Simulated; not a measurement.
Method: DFT PBE, scalar-relativistic, plane waves, PAW. Settings: cutoff 420 eV, Γ-centred meshes spaced at most about 0.3 Å⁻¹, and about 0.25 Å⁻¹ or finer for metals (2π included), Gaussian smearing. No spin polarisation.

All energies are static (0 K, no zero-point motion).

**Question.** Which of these relaxed structures of YbCu2Te4 is the lowest in energy?
A.

```
Yb Cu Te
1.0
    -3.36605    3.36605    3.81365
     3.36605   -3.36605    3.81365
     3.36605    3.36605   -3.81365
Yb Cu Te
1 2 4
Direct
  0.00000 0.00000 0.00000
  0.00000 0.50000 0.50000
  0.50000 0.00000 0.50000
  0.44452 0.44452 0.59815
  0.55548 0.15364 0.00000
  0.84636 0.84636 0.40185
  0.15364 0.55548 0.00000
```

B.

```
Yb Cu Te
1.0
     3.85526   -4.25870    0.00000
     3.85526    4.25870    0.00000
     0.00000    0.00000    6.59147
Yb Cu Te
1 2 4
Cartesian
  3.8553 0.0000 0.0000
  3.8553 2.6085 3.2957
  3.8553 -2.6085 3.2957
  1.9276 2.1294 4.9594
  1.9276 -2.1294 1.6321
  1.9276 -2.1294 4.9594
  1.9276 2.1294 1.6321
```

C.

```
Yb Cu Te
1.0
     5.18768    0.00000    0.00000
     0.00000    5.18768    0.00000
     0.00000    0.00000    8.12959
Yb Cu Te
1 2 4
Direct
  0.00000 0.00000 0.00000
  0.00000 0.50000 0.50000
  0.50000 0.00000 0.50000
  0.72584 0.72584 0.28001
  0.27416 0.27416 0.28001
  0.27416 0.72584 0.71999
  0.72584 0.27416 0.71999
```

**Answer.** B. The next of these, A, lies 55 meV/atom higher. Forms: B Cmmm; A I-42m; C P-42m. Counting Te atoms around Cu and Yb (those within 1.25 times the shortest such distance or 1.15 times the sum of covalent radii): B has Yb 8, Cu 4; A has Yb 8, Cu 4; C has Yb 4, Cu 4. All come from invented guesses.

These runs have no spin–orbit coupling, which can matter for Te. In such compounds of Cu and Yb a zero gap at this level may well be an artefact, since no Hubbard U is applied. Cells relaxed within their symmetry can be saddle points. Some candidate types were left out of the draw beforehand, so a known form may be missing.
